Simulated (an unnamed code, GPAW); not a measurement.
BaS: GLLB-SC, run from Python

These are simulated results from GPAW 26.7.0, not measurements. The cell was built from a prototype and was relaxed with r2SCAN in plane waves (unnamed code). Not every such cell is a known phase. All runs are without spin polarisation.

Space group Fm-3m (No. 225), cubic; conventional cell a = 6.424 Å, 33.13 Å³ an atom. Around Ba lie 6 S at 3.21 Å; around S lie 6 Ba at 3.21 Å.

GLLB-SC is a model potential. Its fundamental gap is the Kohn-Sham gap plus a derivative discontinuity, which the script evaluates at the band edges among the listed k points. Its total energy isn't variational and serves nothing here.

The script, run.py:

```python
import json
from ase import Atoms
from gpaw import GPAW, PW, FermiDirac

atoms = Atoms(['Ba', 'S'],
              cell=[[0.0, 3.211796, 3.211796], [3.211796, -0.0, 3.211796], [3.211796, 3.211796, 0.0]],
              scaled_positions=[[-0.0, 0.0, 0.0], [0.5, 0.5, 0.5]],
              pbc=True)
calc = GPAW(mode=PW(400), xc='GLLBSC', kpts={'size': (4, 4, 4), 'gamma': True},
            occupations=FermiDirac(0.02), maxiter=100, legacy_gpaw=True, txt='gpaw.txt')
atoms.calc = calc
res = {'energy': atoms.get_potential_energy(force_consistent=True)}
res['electrons'] = calc.get_number_of_electrons()
res['k'] = calc.get_ibz_k_points().tolist()
res['levels'] = [calc.get_eigenvalues(kpt=i).tolist() for i in range(len(res['k']))]
points = [[0.0, 0.0, 0.0], [0.5, 0.0, 0.5], [0.625, 0.25, 0.625], [0.375, 0.375, 0.75], [0.5, 0.5, 0.5], [0.5, 0.25, 0.75], [0.0, 0.5, 0.5]]
bands = calc.fixed_density(kpts=points, symmetry='off', nbands=round(res['electrons']) // 2 + 6, convergence={'bands': -2}, txt='bands.txt')
res['points'] = [bands.get_eigenvalues(kpt=i).tolist() for i in range(len(points))]
homo, lumo = bands.get_homo_lumo()
potential = calc.hamiltonian.xc.response.calculate_discontinuity_potential(homo, lumo)
res['discontinuity'] = bands.hamiltonian.xc.response.calculate_discontinuity(potential)
json.dump(res, open('results.json', 'w'))
print('free energy (eV):', round(res['energy'], 5))
```

Command: `python run.py`.

The log gpaw.txt, trimmed of paths, versions and times, then the last line on the terminal. An iter line gives the energy in eV and the logarithms of the changes of orbitals (plane waves alone) and density (c: converged):

```
___ ___ ___ _ _ _
 |   |   |_  | | | |

 | | | | | . | | | |

 |__ |  _|___|_____|  26.7.0
 |___|_|

Input parameters:
  kpts: {gamma: True,
         size: (4, 4, 4)}
  maxiter: 100
  mode: {ecut: 400.0,
         name: pw}
  occupations: {fixmagmom: False,
                name: fermi-dirac,
                width: 0.02}
  xc: GLLBSC

System changes: positions, numbers, cell, pbc, initial_charges, initial_magmoms

Initialize ...

species:
  Ba:
    name:    Barium
    Z:       56.0
    valence: 10
    core:    46
    charge:  0.0  # [|e|]
    compensation charges:
      type: gauss
      rc: 0.37  # [Å]
      lmax: 2
    cutoffs:
      filter: 2.06  # [Å]
      core: 2.33  # [Å]
    projectors
    | kind |    occ | energy [eV] | rcut [Å] |

    |------|--------|-------------|----------|

    |   5s |  2.000 |     -33.195 |    1.164 |

    |   6s |  2.000 |      -4.543 |    1.164 |

    |   5p |  6.000 |     -18.426 |    1.164 |

    |    p |        |       0.000 |    1.164 |

    |    d |        |       0.000 |    1.164 |

    |    d |        |      27.211 |    1.164 |

    Using partial waves for Ba as LCAO basis

  S:
    name:    Sulfur
    Z:       16.0
    valence: 6
    core:    10
    charge:  0.0  # [|e|]
    compensation charges:
      type: gauss
      rc: 0.24  # [Å]
      lmax: 2
    cutoffs:
      filter: 1.77  # [Å]
      core: 1.66  # [Å]
    projectors
    | kind |    occ | energy [eV] | rcut [Å] |

    |------|--------|-------------|----------|

    |   3s |  2.000 |     -20.260 |    0.974 |

    |   3p |  4.000 |     -10.120 |    0.979 |

    |    s |        |       6.952 |    0.974 |

    |    p |        |      17.091 |    0.979 |

    |    d |        |       0.000 |    0.900 |

    Using partial waves for S as LCAO basis

Reference energy: -232030.411692  # eV

Spin-paired calculation

Convergence criteria:
 Maximum [total energy] change in last 3 cyles: 0.0005 eV / valence electron
 Maximum integral of absolute [dens]ity change: 0.0001 electrons / valence electron
 Maximum integral of absolute [eigenst]ate change: 4e-08 eV^2 / valence electron
 Maximum number of scf [iter]ations: 100
 (Square brackets indicate name in SCF output, whereas a 'c' in
 the SCF output indicates the quantity has converged.)

Symmetries present (total): 48

  ( 1  0  0)  ( 1  0  0)  ( 1  0  0)  ( 1  0  0)  ( 1  0 -1)  ( 1  0 -1)
  ( 1  0 -1)  ( 1 -1  0)  ( 0  1  0)  ( 0  0  1)  ( 1  0  0)  ( 1 -1  0)
  ( 1 -1  0)  ( 1  0 -1)  ( 0  0  1)  ( 0  1  0)  ( 1 -1  0)  ( 1  0  0)

  ( 1  0 -1)  ( 1  0 -1)  ( 1 -1  0)  ( 1 -1  0)  ( 1 -1  0)  ( 1 -1  0)
  ( 0  1 -1)  ( 0  0 -1)  ( 1  0  0)  ( 1  0 -1)  ( 0 -1  1)  ( 0 -1  0)
  ( 0  0 -1)  ( 0  1 -1)  ( 1  0 -1)  ( 1  0  0)  ( 0 -1  0)  ( 0 -1  1)

  ( 0  1  0)  ( 0  1  0)  ( 0  1  0)  ( 0  1  0)  ( 0  1 -1)  ( 0  1 -1)
  ( 1  0  0)  ( 0  1 -1)  ( 0  0  1)  (-1  1  0)  ( 1  0 -1)  ( 0  1  0)
  ( 0  0  1)  (-1  1  0)  ( 1  0  0)  ( 0  1 -1)  ( 0  0 -1)  (-1  1  0)

  ( 0  1 -1)  ( 0  1 -1)  ( 0  0  1)  ( 0  0  1)  ( 0  0  1)  ( 0  0  1)
  ( 0  0 -1)  (-1  1  0)  ( 1  0  0)  ( 0  1  0)  ( 0 -1  1)  (-1  0  1)
  ( 1  0 -1)  ( 0  1  0)  ( 0  1  0)  ( 1  0  0)  (-1  0  1)  ( 0 -1  1)

  ( 0  0 -1)  ( 0  0 -1)  ( 0  0 -1)  ( 0  0 -1)  ( 0 -1  1)  ( 0 -1  1)
  ( 1  0 -1)  ( 0  1 -1)  ( 0 -1  0)  (-1  0  0)  ( 1 -1  0)  ( 0  0  1)
  ( 0  1 -1)  ( 1  0 -1)  (-1  0  0)  ( 0 -1  0)  ( 0 -1  0)  (-1  0  1)

  ( 0 -1  1)  ( 0 -1  1)  ( 0 -1  0)  ( 0 -1  0)  ( 0 -1  0)  ( 0 -1  0)
  ( 0 -1  0)  (-1  0  1)  ( 1 -1  0)  ( 0  0 -1)  ( 0 -1  1)  (-1  0  0)
  ( 1 -1  0)  ( 0  0  1)  ( 0 -1  1)  (-1  0  0)  ( 1 -1  0)  ( 0  0 -1)

  (-1  1  0)  (-1  1  0)  (-1  1  0)  (-1  1  0)  (-1  0  1)  (-1  0  1)
  ( 0  1  0)  ( 0  1 -1)  (-1  0  1)  (-1  0  0)  ( 0  0  1)  ( 0 -1  1)
  ( 0  1 -1)  ( 0  1  0)  (-1  0  0)  (-1  0  1)  ( 0 -1  1)  ( 0  0  1)

  (-1  0  1)  (-1  0  1)  (-1  0  0)  (-1  0  0)  (-1  0  0)  (-1  0  0)
  (-1  1  0)  (-1  0  0)  ( 0  0 -1)  ( 0 -1  0)  (-1  1  0)  (-1  0  1)
  (-1  0  0)  (-1  1  0)  ( 0 -1  0)  ( 0  0 -1)  (-1  0  1)  (-1  1  0)

64 k-points: 4 x 4 x 4 Monkhorst-Pack grid + [1/8,1/8,1/8]
8 k-points in the irreducible part of the Brillouin zone
       k-points in crystal coordinates                weights
   0:     0.00000000    0.00000000    0.00000000          1/64
   1:     0.25000000    0.25000000    0.00000000          6/64
   2:     0.25000000    0.25000000    0.25000000          8/64
   3:     0.50000000    0.25000000   -0.25000000          6/64
   4:     0.50000000    0.25000000    0.25000000         12/64
   5:     0.50000000    0.50000000    0.00000000          3/64
   6:     0.50000000    0.50000000    0.25000000         24/64
   7:     0.50000000    0.50000000    0.50000000          4/64

Wave functions: Plane wave expansion
  Cutoff energy: 400.000 eV
  Number of coefficients (min, max): 1186, 1243
  Pulay-stress correction: 0.000000 eV/Ang^3 (de/decut=0.000000)
  Using FFTW library
  ScaLapack parameters: grid=1x1, blocksize=None
  Wavefunction extrapolation:
    Improved wavefunction reuse through dual PAW basis

Occupation numbers: Fermi-Dirac:
  width: 0.0200  # eV

Eigensolver
   Davidson(niter=2)

Densities:
  Coarse grid: 21*21*21 grid
  Fine grid: 42*42*42 grid
  Total Charge: 0.000000

Density mixing:
  Method: separate
  Backend: msr1
  Linear mixing parameter: 0.05
  old densities: 10
  Width of damping distribution: 1.1
  Damping of long wavelength oscillations: 20

Hamiltonian:
  XC and Coulomb potentials evaluated on a 42*42*42 grid
  Using the GLLBSC Exchange-Correlation functional
  External potential:
    NoExternalPotential

XC parameters: GLLBSC functional being used consists of
  -----------------------------------------------------------------------
  | Weight | Module     | Description                                   |

  -----------------------------------------------------------------------
  |  1.000 | SCREENING  | GGA_X_PBE_SOL with 2 nearest neighbor stencil |

  |  1.000 | RESPONSE   | eps=0.0500 eV                                 |

  |  1.000 | XC         | GGA_C_PBE_SOL with 2 nearest neighbor stencil |

  -----------------------------------------------------------------------

Total number of cores used: 1

Number of atoms: 2
Number of atomic orbitals: 9
Number of bands in calculation: 9
Number of valence electrons: 16
Bands to converge: occupied

... initialized

Initializing position-dependent things.

Density initialized from atomic densities
Creating initial wave functions:
  9 bands from LCAO basis set
Positions:
   0 Ba     0.000000    0.000000    0.000000    ( 0.0000,  0.0000,  0.0000)
   1 S      3.211796    3.211796    3.211796    ( 0.0000,  0.0000,  0.0000)

Unit cell:
           periodic     x           y           z      points  spacing
  1. axis:    yes    0.000000    3.211796    3.211796    21     0.1766
  2. axis:    yes    3.211796   -0.000000    3.211796    21     0.1766
  3. axis:    yes    3.211796    3.211796    0.000000    21     0.1766

  Lengths:   4.542165   4.542165   4.542165
  Angles:   60.000000  60.000000  60.000000

Effective grid spacing dv^(1/3) = 0.1927

iter:   1   -13.136397
iter:   2   -12.520448   -1.10  -0.91
iter:   3   -11.161843   -1.07  -0.94
iter:   4   -11.011711   -1.70  -1.19
iter:   5   -10.874166   -1.85  -1.22
iter:   6   -10.724302   -2.34  -1.68
iter:   7   -10.709004   -3.20  -1.75
iter:   8   -10.702959   -3.30  -1.89
iter:   9   -10.696663   -4.90  -2.77
iter:  10   -10.695569c  -5.41  -3.29
iter:  11   -10.695961c  -5.76  -3.19
iter:  12   -10.695649c  -7.44c -4.03c

Converged after 12 iterations.

Energy contributions relative to reference atoms: (reference = -232030.411692)

Kinetic:        +14.506640
Potential:      -11.244624
External:        +0.000000
XC:             -13.633852
Entropy (-ST):   -0.000000
Local:           -0.323813
SIC:             +0.000000
--------------------------
Free energy:    -10.695649
Extrapolated:   -10.695649

GLLBSC response reference energy: 3.08603 eV (from HOMO)

Showing only first 2 kpts
 Kpt  Band  Eigenvalues  Occupancy
  0     6      3.08596    2.00000
  0     7      3.08596    2.00000
  0     8      7.52122    0.00000

  1     6      2.97590    2.00000
  1     7      2.97590    2.00000
  1     8      8.64075    0.00000

Fermi level: 3.92552

Gap: 4.312 eV
Transition (v -> c):
  (s=0, k=0, n=7, [0.00, 0.00, 0.00]) -> (s=0, k=6, n=8, [0.50, 0.50, 0.25])
Direct/indirect transitions are different
Direct gap: 4.435 eV
Transition at: (s=0, k=0, n=7, [0.00, 0.00, 0.00])

free energy (eV): -10.69565
```

The gap in the log is over the mesh alone; results.json adds the listed points. GLLB-SC gives a gap of 4.56 eV (3.037 eV Kohn-Sham over the listed points plus 1.522 eV discontinuity). On the same cell, plane-wave PBE (unnamed code, 8×8×8 k points and the special points) gives a gap of 2.23 eV and r2SCAN a gap of 2.58 eV; on shared hosts these took about 2.2 and 5.8 core-seconds on the 2-atom cell. Spin-orbit coupling, left out in all these runs, can cut or reorder the gap by tenths of an eV, up to about 1 eV with Pb or Bi.

The runs are scalar-relativistic, without spin-orbit coupling.
